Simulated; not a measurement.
Theory: DFT PBE, scalar-relativistic, plane waves, PAW, and for the lanthanide a 4f-in-core norm-conserving potential. Cutoff 660 eV, Γ-centred meshes of about 0.25 Å⁻¹ or finer for metals and 0.3 Å⁻¹ for insulators (2π included), Gaussian smearing. No spin polarisation.

A search over trial structures of Pr3MgH2 gave this relaxed cell.

```
Pr Mg H
1.0
     5.13228    0.00000    0.00000
     0.00000    5.13228    0.00000
     0.00000    0.00000    4.96164
Pr Mg H
3 1 2
Cartesian
  0.0000 0.0000 0.0000
  2.5661 0.0000 2.4808
  0.0000 2.5661 2.4808
  2.5661 2.5661 0.0000
  2.5661 2.5661 2.4808
  0.0000 0.0000 2.4808
```

**Question.** Does it survive phonon and random-displacement tests?

**Answer.** As far as tested, yes. The phonons on a 1×1×2 q mesh of the computed 6-atom cell show no imaginary mode. (Phonon run: 6×6×6 k mesh, Gaussian smearing of 0.10 eV.) After random moves of the atoms it relaxes back. The optical modes at Γ run from 80 to 849 cm⁻¹, and the highest mode on the mesh lies at 972 cm⁻¹. Around Pr on a site of symmetry 4/mmm lie 2 H at 2.48 Å, 8 Pr at 3.57 Å and 4 Mg at 3.63 Å; Pr on a site of symmetry mmm has 4 H at 2.57 Å, 4 Mg at 3.57 Å and 8 Pr at 3.57–3.63 Å; around Mg lie 2 H at 2.48 Å and 12 Pr at 3.57–3.63 Å; H on its first site is surrounded by 2 Mg at 2.48 Å and 4 Pr at 2.57 Å; 1 more site not described.

Phonons of metals hang on the k mesh and the smearing.

The lanthanide is trivalent by construction, without f bands, f moments or other valences.

Wall times, where recorded: PBE cell relaxation (6 atoms), 64 s on one thread; PBE phonon run, 4.9 min on 3 threads. They ran on Arm Neoverse V2. Launch command of the longer: `dft run input.yaml --threads 3 --pin off --max-ram 8448MiB --backend cpu --events-out ev --progress --plain --runs-dir out`. Each time covers all that its run computed. The hosts were shared with other jobs. The program was a development build.
